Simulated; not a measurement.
## N started on an O site next to an O vacancy in monoclinic HfO2, 95 atoms, charge −1 (first site at 0.464, 0.419, 0.580 in fractions of the cell)

All numbers come from an electronic-structure code (PAW, plane waves, no spin–orbit coupling) at the single k point (¼, ¼, ¼) without its symmetry partners. The atoms were relaxed with PBEsol in a fixed cell; other functionals are single points on those atoms unless said otherwise. The valence top and gap of the host come from its small cell on a dense mesh, with the band extrema sought between the mesh points, lined up by the mean potential, PBEsol gap 3.97 eV, r²SCAN gap 4.58 eV. The charge correction uses an assumed dielectric constant of 18.

Cell: a = 10.192 Å, b = 10.353 Å, c = 10.541 Å, α = 90.00°, β = 99.61°, γ = 90.00°.

Nearest atoms after relaxation, from the placed atom (for vacancies from the middle of the vacant sites): Hf at 1.98 Å, Hf at 2.01 Å, Hf at 2.08 Å, O at 2.62 Å, O at 2.84 Å, O at 2.85 Å, O at 2.87 Å, O at 2.88 Å.

Chemical potentials μ are those of reference phases of the elements at zero temperature by the same functional (the usual solids, diamond for C, grey Sn, and the molecules H2, N2, O2, F2, Cl2, Br2 and S8).

| functional | E(defect) − E(host) − Σ nμ + q·E_VBM (eV) | monopole (eV) | alignment (eV) | formation energy at E_F = VBM (eV) | moment (μB) | wall time, shared host |
| --- | --- | --- | --- | --- | --- | --- |
| PBEsol | 12.62 | 0.11 | 0.08 | 12.81 | 0.0 | 12 s on NVIDIA GB200 (relaxation) |

**Question.** Estimate the formation energy and moment that r²SCAN gives on these atoms.

**Answer.** 13.62 eV at E_F = VBM (13.43 eV before the monopole term 0.11 eV and the alignment 0.08 eV), moment 0.0 μB.

r²SCAN one-electron levels near the gap (the ten most localised at most), from the host's valence top, not corrected for the charge's images:

| level (eV) | spin | filling | atoms sharing it | element of the atom with most weight |
| --- | --- | --- | --- | --- |
| -0.21 | up | 1.00 | 12.4 | N |
| -0.21 | down | 1.00 | 12.4 | N |
| -0.13 | up | 1.00 | 21.9 | O |
| -0.13 | down | 1.00 | 21.9 | O |
| 0.32 | up | 1.00 | 3.8 | N |
| 0.32 | down | 1.00 | 3.8 | N |
| 0.79 | up | 1.00 | 2.9 | N |
| 0.79 | down | 1.00 | 2.9 | N |
| 2.78 | up | 1.00 | 9.3 | Hf |
| 2.78 | down | 1.00 | 9.3 | Hf |

All elements are taken at their own reference at once; growth conditions shift these energies, within the limits that competing phases set.

One k point and a cell of this size can leave errors of several tenths of an eV in such numbers.
